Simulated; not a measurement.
**LiBH₄: rattling a relaxed structure**

The structure comes from a generated guess, relaxed at this level; another structure or a mixture of phases may lie lower.

Level of theory: DFT PBE, scalar-relativistic, plane waves, PAW. Settings: cutoff 420 eV, Γ-centred mesh 8×8×8 on the computed 6-atom cell, Gaussian smearing of 0.02 eV; no spin polarisation.

The cell below (6 atoms, space group I-4 (No. 82)) is relaxed within its symmetry.

```cif
data_structure
_symmetry_space_group_name_H-M 'P 1'
_symmetry_Int_Tables_number 1
_cell_length_a 4.1669
_cell_length_b 4.1669
_cell_length_c 4.1669
_cell_angle_alpha 118.532
_cell_angle_beta 118.532
_cell_angle_gamma 92.561
_cell_volume 52.24
loop_
_atom_site_label
_atom_site_type_symbol
_atom_site_fract_x
_atom_site_fract_y
_atom_site_fract_z
_atom_site_occupancy
Li1 Li 0.00000 0.00000 0.00000 1
B1 B 0.25000 0.75000 0.50000 1
H1 H 0.93612 0.49276 0.16997 1
H2 H 0.23385 0.06388 0.55664 1
H3 H 0.50724 0.67721 0.44336 1
H4 H 0.32279 0.76615 0.83003 1
```

For the test a repeat of it with 12 atoms (edges 4.17, 4.17, 6.02 Å) was strained at random (σ = 1.5 % a component), the atoms were moved at random (σ = 0.10 Å), and all was relaxed again on a coarse 4×4×2 mesh (in the run’s order of axes) with 0.10 eV smearing, with no symmetry imposed.

Q: What happens?

A: It doesn't return. The energy falls by 7 meV/atom on that mesh, the volume changes by 0.4 %, and the end has space group C2 (No. 5) at a loose tolerance. Relaxed again on a 6×6×4 mesh with 0.02 eV smearing, the new structure lies 7 meV/atom below the first (mesh in the axes of the run's cell; the cell below is made exact in the group named). Space group P1 (No. 1), triclinic, a = 4.245 Å, b = 4.256 Å, c = 5.792 Å, α = 87.7°, β = 87.9°, γ = 89.2°. Li on its first site has 8 H at 2.06–2.25 Å and 4 B at 2.49–2.52 Å; Li on its second site has 6 H at 1.87–2.04 Å; B on its first site has 4 H at 1.22–1.23 Å and 3 Li at 2.45–2.52 Å; H on its first site has 1 B at 1.23 Å, 3 H at 1.97–2.00 Å and 2 Li at 2.12–2.14 Å; 8 more sites not described.

```cif
data_structure
_symmetry_space_group_name_H-M 'P 1'
_symmetry_Int_Tables_number 1
_cell_length_a 4.2453
_cell_length_b 4.2558
_cell_length_c 5.7923
_cell_angle_alpha 87.748
_cell_angle_beta 87.886
_cell_angle_gamma 89.243
_cell_volume 104.49
loop_
_atom_site_label
_atom_site_type_symbol
_atom_site_fract_x
_atom_site_fract_y
_atom_site_fract_z
_atom_site_occupancy
Li1 Li 0.02411 0.97604 0.99965 1
Li2 Li 0.44414 0.55316 0.49960 1
B1 B 0.99461 0.49199 0.77337 1
B2 B 0.51057 0.00295 0.22671 1
H1 H 0.03098 0.47497 0.98274 1
H2 H 0.72230 0.84475 0.31314 1
H3 H 0.08831 0.74725 0.69470 1
H4 H 0.55046 0.27932 0.26287 1
H5 H 0.71463 0.46266 0.74200 1
H6 H 0.25357 0.91461 0.30636 1
H7 H 0.14376 0.27854 0.68224 1
H8 H 0.52256 0.97377 0.01662 1
```

Wall time of the runs, where recorded: PBE single point (12 atoms), 2.6 s; PBE cell relaxation (3 runs, 6 to 12 atoms), 9.7 s to 2.1 min each. They ran on one thread of Arm Neoverse V1. Launch command: `dft run input.yaml --threads 1 --pin off --max-ram 2560MiB --backend cpu --events-out ev --progress --plain --runs-dir out`. This isn't a like-for-like benchmark. The hosts were shared, and the program was a development build.
